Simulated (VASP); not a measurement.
# SiGe (P6_3/mmc) in VASP: notebook

The runs below take SiGe through single point, with PBE.

All numbers are computed with VASP 6.6.1; they aren't measurements. Logs are shortened: lines on timing, memory, paths and dates and some standing lists are left out, and cuts for length are marked.

### Step 1. Starting point

The structure is hexagonal, space group P6_3/mmc (No. 194). Conventional cell: a = 3.686 Å, b = 3.686 Å, c = 6.131 Å, α = 90.00°, β = 90.00°, γ = 120.00°. Around Ge (site symmetry -3m) lie 6 Si at 2.62 Å. Around Si (site symmetry -6m2) lie 6 Ge at 2.62 Å.

The cell was built by a generator and needn't be a form met in nature.

### Step 2. Single point, PBE

File INCAR:

```
SYSTEM = SiGe
  ALGO = Fast
  EDIFF = 1E-6
  ENCUT = 520
  GGA = PE
  ISIF = 2
  ISMEAR = -1
  ISYM = 0
  LASPH = .TRUE.
  LCHARG = .TRUE.
  LELF = .TRUE.
  LREAL = .FALSE.
  LVHAR = .TRUE.
  LWAVE = .FALSE.
  NBANDS = 26
  NELM = 100
  PREC = Accurate
  SIGMA = 0.02
```

File KPOINTS:

```
k-points
0
G
  6 6 4
  0 0 0
```

File POSCAR:

```
SiGe
1.0
    3.6862437509      0.0000000000      0.0000000000
   -1.8431218755      3.1923807328      0.0000000000
    0.0000000000      0.0000000000      6.1306785931
Ge Si
2 2
Direct
    0.0000000000      0.0000000000      0.0000000000
    0.0000000000      0.0000000000      0.5000000000
    0.3333333333      0.6666666667      0.2500000000
    0.6666666667      0.3333333333      0.7500000000
```

Potentials or basis: VASP PAW PBE potentials, release 64 (Ge_d, Si).

Command:

```
> cat potpaw_PBE.64/Ge_d/POTCAR potpaw_PBE.64/Si/POTCAR > POTCAR
> mpirun -np 1 vasp_std > vasp.out
```

OUTCAR:

```text
SYSTEM = SiGe
   EDIFF = 1E-6
   ENCUT = 520
   GGA = PE
   ISIF = 2
   ISMEAR = -1
   ISYM = 0
   LASPH = .TRUE.
   LREAL = .FALSE.
   NELM = 100
   PREC = Accurate

 ion  position               nearest neighbor table
   1  0.000  0.000  0.000-   3 2.62   4 2.62   4 2.62   3 2.62   4 2.62   3 2.62
   2  0.000  0.000  0.500-   3 2.62   4 2.62   4 2.62   3 2.62   4 2.62   3 2.62
   3  0.333  0.667  0.250-   1 2.62   2 2.62   1 2.62   2 2.62   1 2.62   2 2.62
   4  0.667  0.333  0.750-   1 2.62   2 2.62   1 2.62   2 2.62   1 2.62   2 2.62

IMPORTANT INFORMATION: All symmetrisations will be switched off!
NOSYMM: (Re-)initialisation of all symmetry stuff for point group C_1.

----------------------------------------------------------------------------------------

                                     Primitive cell

  volume of cell :      72.1452

  direct lattice vectors                    reciprocal lattice vectors
     3.686243751  0.000000000  0.000000000     0.271278859  0.156622922  0.000000000
    -1.843121876  3.192380733  0.000000000     0.000000000  0.313245845  0.000000000
     0.000000000  0.000000000  6.130678593     0.000000000  0.000000000  0.163114080

  length of vectors
     3.686243751  3.686243751  6.130678593     0.313245845  0.313245845  0.163114080

  position of ions in fractional coordinates (direct lattice)
     0.000000000  0.000000000  0.000000000
     0.000000000  0.000000000  0.500000000
     0.333333333  0.666666667  0.250000000
     0.666666667  0.333333333  0.750000000

  ion indices of the primitive-cell ions
   primitive index   ion index
                 1           1
                 2           2
                 3           3
                 4           4

----------------------------------------------------------------------------------------

 KPOINTS: k-points

Automatic generation of k-mesh.
 Grid dimensions read from file:
 generate k-points for:    6    6    4

 Generating k-lattice:

  Cartesian coordinates                     Fractional coordinates (reciprocal lattice)
     0.045213143  0.026103820  0.000000000     0.166666667 -0.000000000  0.000000000
     0.000000000  0.052207641  0.000000000     0.000000000  0.166666667  0.000000000
     0.000000000  0.000000000  0.040778520     0.000000000  0.000000000  0.250000000

  Length of vectors
     0.052207641  0.052207641  0.040778520

  Shift w.r.t. Gamma in fractional coordinates (k-lattice)
     0.000000000  0.000000000  0.000000000

 Subroutine IBZKPT returns following result:
 ===========================================

 Found     76 irreducible k-points:

 Following reciprocal coordinates:
            Coordinates               Weight
  0.000000  0.000000  0.000000      1.000000
  0.166667  0.000000  0.000000      2.000000
  0.000000  0.166667  0.000000      2.000000
 -0.166667  0.166667  0.000000      2.000000
  0.333333  0.000000  0.000000      2.000000
  0.000000  0.333333  0.000000      2.000000
[... 16 lines left out ...]
  0.000000  0.166667  0.250000      2.000000
 -0.166667  0.166667  0.250000      2.000000
 [... further k-points ...]
   k-points           NKPTS =     76   k-points in BZ     NKDIM =     76   number of bands    NBANDS=     26
   number of dos      NEDOS =    301   number of ions     NIONS =      4
   total plane-waves  NPLWV =  37632
   dimension x,y,z NGX =    28 NGY =   28 NGZ =   48
   dimension x,y,z NGXF=    56 NGYF=   56 NGZF=   96
   ions per type =               2   2
   NGX,Y,Z   is equivalent  to a cutoff of  12.63, 12.63, 13.02 a.u.
   NGXF,Y,Z  is equivalent  to a cutoff of  25.26, 25.26, 26.03 a.u.
 SYSTEM =  SiGe
   PREC   = accura    normal or accurate (medium, high low for compatibility)
   ISTART =      0    job   : 0-new  1-cont  2-samecut
   ICHARG =      2    charge: 1-file 2-atom 10-const
   ISPIN  =      1    spin polarized calculation?
   LNONCOLLINEAR =      F non collinear calculations
   LSORBIT =      F    spin-orbit coupling
   LASPH  =      T    aspherical Exc in radial PAW
   ENCUT  =  520.0 eV  38.22 Ry    6.18 a.u.   6.85  6.85 11.40*2*pi/ulx,y,z
   NELM   =    100;   NELMIN=  2; NELMDL= -5     # of ELM steps
   EDIFF  = 0.1E-05   stopping-criterion for ELM
   LREAL  =      F    real-space projection
   EDIFFG = 0.1E-04   stopping-criterion for IOM
   NSW    =      0    number of steps for IOM
   IBRION =     -1    ionic relax: 0-MD 1-quasi-New 2-CG
   NFREE  =      0    steps in history (QN), initial steepest desc. (CG)
   ISIF   =      2    stress and relaxation
   ISYM   =      0    0-nonsym 1-usesym 2-fastsym
   POTIM  = 0.5000    time-step for ionic-motion
   TEBEG  =    0.0;   TEEND  =   0.0 temperature during run
   PSTRESS=    0.0 pullay stress
   NELECT =      36.0000    total number of electrons
   NUPDOWN=      -1.0000    fix difference up-down
   EMIN   =  10.00;   EMAX   =-10.00  energy-range for DOS
   EFERMI =   0.00;   METHOD = LEGACY
   ISMEAR =    -1;   SIGMA  =   0.02  broadening in eV -4-tet -1-fermi 0-gaus
   EFERMI_NEDOS =   21; number of points for ismear=-14 and -15
   IALGO  =     68    algorithm
   IMIX   =      4    mixing-type and parameters
     AMIX     =   0.40;   BMIX     =  1.00
     AMIX_MAG =   1.60;   BMIX_MAG =  1.00
  volume/ion in A,a.u.               =      18.04       121.71
  Fermi-wavevector in a.u.,A,eV,Ry     =   1.298494  2.453798 22.940597  1.686086
  Thomas-Fermi vector in A             =   2.429819
   LORBIT       =      0    0 simple, 1 ext, 2 COOP (PROOUT), +10 PAW based schemes
   GGA     = PE    functional components
   LHFCALC =     F    Hartree Fock is set to
   AEXX    =    0.0000 exact exchange contribution
   IVDW    =     0    specifies the selected vdW correction
   LEPSILON=     F    determine dielectric tensor
   LRPA    =     F    only Hartree local field effects (RPA)
 non-spin polarized calculation
 RMM-DIIS sequential band-by-band and
  energy-cutoff  :      520.00
  volume of cell :       72.15
 maximum number of plane-waves:      1965
   NGX = 13   NGY = 13   NGZ = 23

 number of electron      36.0000026 magnetization

 Free energy of the ion-electron system (eV)
  ---------------------------------------------------
  ext. energy  EPLUGINS =         0.00000000
  ---------------------------------------------------
  free energy    TOTEN  =       -18.32680427 eV

  energy without entropy =      -18.32543515  energy(sigma->0) =      -18.32611971

 E-fermi :   7.2276     XC(G=0): -10.7673

 val. band max:        7.0780854316   @ k =   0.3333  -0.1667   0.2500
 cond. band min:       7.2453408739   @ k =  -0.1667   0.1667   0.0000
 fundamental gap:      0.1672554423
 Fermi energy:         7.2275583378

 k-point     1 :       0.0000    0.0000    0.0000
  band No.  band energies     occupation
      1     -17.4590      2.00000
      2     -17.4336      2.00000
      3     -17.4336      2.00000
      4     -17.4071      2.00000
      5     -17.4071      2.00000
      6     -17.3889      2.00000
[... 18 lines left out ...]
     25      12.1563      0.00000
     26      12.2886      0.00000

 k-point     2 :       0.1667    0.0000    0.0000
  band No.  band energies     occupation
      1     -17.4574      2.00000
      2     -17.4368      2.00000
      3     -17.4339      2.00000
      4     -17.4086      2.00000
      5     -17.4066      2.00000
      6     -17.3894      2.00000
[... 18 lines left out ...]
     25      12.3806      0.00000
     26      13.1629      0.00000

 k-point     3 :       0.0000    0.1667    0.0000
  band No.  band energies     occupation
      1     -17.4574      2.00000
      2     -17.4368      2.00000
      3     -17.4339      2.00000
      4     -17.4086      2.00000
      5     -17.4066      2.00000
      6     -17.3894      2.00000
[... 18 lines left out ...]
     25      12.3806      0.00000
     26      13.1607      0.00000

 k-point     4 :      -0.1667    0.1667    0.0000
  band No.  band energies     occupation
      1     -17.4574      2.00000
      2     -17.4368      2.00000
      3     -17.4339      2.00000
      4     -17.4086      2.00000
      5     -17.4066      2.00000
      6     -17.3894      2.00000
[... 18 lines left out ...]
     25      12.3806      0.00000
     26      13.1588      0.00000

 k-point     5 :       0.3333    0.0000    0.0000
  band No.  band energies     occupation
      1     -17.4544      2.00000
      2     -17.4430      2.00000
      3     -17.4347      2.00000
      4     -17.4116      2.00000
      5     -17.4061      2.00000
      6     -17.3901      2.00000
[... 18 lines left out ...]
     25      14.7428      0.00000
     26      15.7587      0.00000

 k-point     6 :       0.0000    0.3333    0.0000
  band No.  band energies     occupation
      1     -17.4544      2.00000
      2     -17.4430      2.00000
      3     -17.4347      2.00000
      4     -17.4116      2.00000
      5     -17.4061      2.00000
      6     -17.3901      2.00000
[... 427 lines left out ...]
 k-point    21 :       0.0000    0.0000    0.2500
  band No.  band energies     occupation
      1     -17.4479      2.00000
      2     -17.4296      2.00000
      3     -17.4296      2.00000
      4     -17.4107      2.00000
      5     -17.4107      2.00000
      6     -17.3943      2.00000
[... 18 lines left out ...]
     25      12.3929      0.00000
     26      13.0813      0.00000

 k-point    22 :       0.1667    0.0000    0.2500
  band No.  band energies     occupation
      1     -17.4462      2.00000
      2     -17.4325      2.00000
      3     -17.4298      2.00000
      4     -17.4125      2.00000
      5     -17.4104      2.00000
      6     -17.3924      2.00000
[... 18 lines left out ...]
     25      12.6507      0.00000
     26      13.8413      0.00000

 k-point    23 :       0.0000    0.1667    0.2500
  band No.  band energies     occupation
      1     -17.4462      2.00000
      2     -17.4325      2.00000
      3     -17.4298      2.00000
      4     -17.4125      2.00000
      5     -17.4104      2.00000
      6     -17.3924      2.00000
[... 18 lines left out ...]
     25      12.6507      0.00000
     26      13.8388      0.00000

 k-point    24 :      -0.1667    0.1667    0.2500
  band No.  band energies     occupation
      1     -17.4462      2.00000
      2     -17.4325      2.00000
      3     -17.4298      2.00000
      4     -17.4125      2.00000
      5     -17.4104      2.00000
      6     -17.3924      2.00000
[... 18 lines left out ...]
     25      12.6507      0.00000
     26      13.8369      0.00000

 [... further k-points ...]

------------------------ aborting loop because EDIFF is reached ----------------------------------------

  FORCE on cell =-STRESS in cart. coord.  units (eV):
  Direction    XX          YY          ZZ          XY          YZ          ZX
  --------------------------------------------------------------------------------------
  -------------------------------------------------------------------------------------
  Total        0.2252333      0.2251787      1.6393025     -0.0000160     -0.0000053     -0.0000016
  in kB        5.0019104      5.0006977     36.4051150     -0.0003559     -0.0001177     -0.0000348
  external PRESSURE =      15.4692410 kB  Pullay stress =       0.0000000 kB

 VOLUME and BASIS-vectors are now :
 -----------------------------------------------------------------------------
  energy-cutoff  :      520.00
  volume of cell :       72.15
      direct lattice vectors                 reciprocal lattice vectors
     3.686243751  0.000000000  0.000000000     0.271278859  0.156622922  0.000000000
    -1.843121876  3.192380733  0.000000000     0.000000000  0.313245845  0.000000000
     0.000000000  0.000000000  6.130678593     0.000000000  0.000000000  0.163114080

 POSITION                                       TOTAL-FORCE (eV/Angst)
 -----------------------------------------------------------------------------------
      0.00000      0.00000      0.00000         0.000009     -0.000003     -0.000002
      0.00000      0.00000      3.06534        -0.000006      0.000005     -0.000001
     -0.00000      2.12825      1.53267        -0.000001      0.000001      0.000014
      1.84312      1.06413      4.59801        -0.000003     -0.000003     -0.000011
 -----------------------------------------------------------------------------------
    total drift:                                0.000002     -0.000011     -0.000017

  FREE ENERGIE OF THE ION-ELECTRON SYSTEM (eV)
  ---------------------------------------------------
  free  energy   TOTEN  =       -18.3268042741 eV

  energy  without entropy=      -18.3254351535  energy(sigma->0) =      -18.32611971
```

It took 58 s on 1 thread of Intel Xeon 6975P-C (Granite Rapids), shared host; peak memory 0.26 GiB.

What came out:

| Item | Value |
| --- | --- |
| Free energy | -18.3268 eV |
| Pressure | 1.5 GPa |
| Band gap on the k mesh | none (metal or under the smearing width) |

Stress tensor (GPa, compression positive):
```
0.50 0.00 0.00
0.00 0.50 0.00
0.00 0.00 3.64
```

Levels at points of the mesh, in eV from the Fermi level:
| k point | band 15 | band 16 | band 17 | band 18 | band 19 | band 20 | band 21 | band 22 |
| --- | --- | --- | --- | --- | --- | --- | --- | --- |
| (0.00, 0.00, 0.00) | -0.58 | 0.40 | 0.44 | 1.18 | 1.18 | 2.86 | 2.86 | 3.05 |
| (0.50, 0.00, 0.00) | -5.64 | -4.67 | -2.87 | 0.53 | 0.87 | 1.04 | 1.59 | 2.86 |
| (0.00, 0.50, 0.00) | -5.64 | -4.67 | -2.87 | 0.53 | 0.87 | 1.04 | 1.59 | 2.86 |
| (0.50, 0.50, 0.00) | -5.64 | -4.67 | -2.87 | 0.53 | 0.87 | 1.04 | 1.59 | 2.86 |
| (0.00, 0.00, 0.50) | 0.21 | 0.21 | 0.21 | 0.21 | 2.05 | 2.05 | 3.21 | 3.21 |
| (0.50, 0.00, 0.50) | -1.89 | -1.89 | -1.64 | -1.64 | -1.44 | -1.44 | 2.36 | 2.36 |
| (0.00, 0.50, 0.50) | -1.89 | -1.89 | -1.64 | -1.64 | -1.44 | -1.44 | 2.36 | 2.36 |
| (0.50, 0.50, 0.50) | -1.89 | -1.89 | -1.64 | -1.64 | -1.44 | -1.44 | 2.36 | 2.36 |

### Step 3. Single point, PBE

File INCAR:

```
SYSTEM = SiGe
PREC     = Accurate       ! precision mode
ENCUT    = 520            ! plane-wave cutoff, eV
EDIFF    = 1E-7           ! SCF threshold, eV
ISMEAR   = -1             ! smearing method
SIGMA    = 0.02           ! smearing width, eV
LREAL    = .False.        ! projectors in reciprocal space
LASPH    = .True.         ! aspherical terms in the spheres
NELM     = 100            ! most SCF steps
ALGO     = Fast           ! electronic algorithm
ISIF     = 2              ! what is computed and relaxed
LWAVE    = .False.        ! write WAVECAR
LCHARG   = .False.        ! write CHGCAR
GGA      = PE             ! functional
NBANDS   = 26             ! bands
```

File KPOINTS:

```
Automatic mesh
0
Gamma
  6 6 4
  0 0 0.5
```

POSCAR is that of step 2.

Potentials or basis: VASP PAW PBE potentials, release 64 (Ge_d, Si).

Command:

```
> cat potpaw_PBE.64/Ge_d/POTCAR potpaw_PBE.64/Si/POTCAR > POTCAR
> mpirun -np 1 vasp_std > vasp.out
```

Run time: 15 s. Hardware: 1 thread of Intel Xeon 6975P-C (Granite Rapids), shared host; peak memory 0.18 GiB.

Results (log left out):

- Free energy: -18.1537 eV
- Pressure: 2.9 GPa
- Band gap on the k mesh: none (metal or under the smearing width)

Stress tensor (GPa, compression positive):
```
0.84 0.00 0.00
0.00 0.84 0.00
0.00 0.00 6.94
```

Levels at points of the mesh, in eV from the Fermi level:
| k point | band 15 | band 16 | band 17 | band 18 | band 19 | band 20 |
| --- | --- | --- | --- | --- | --- | --- |
| (0.00, 0.00, 0.12) | -0.29 | -0.29 | 1.29 | 1.34 | 1.34 | 3.05 |
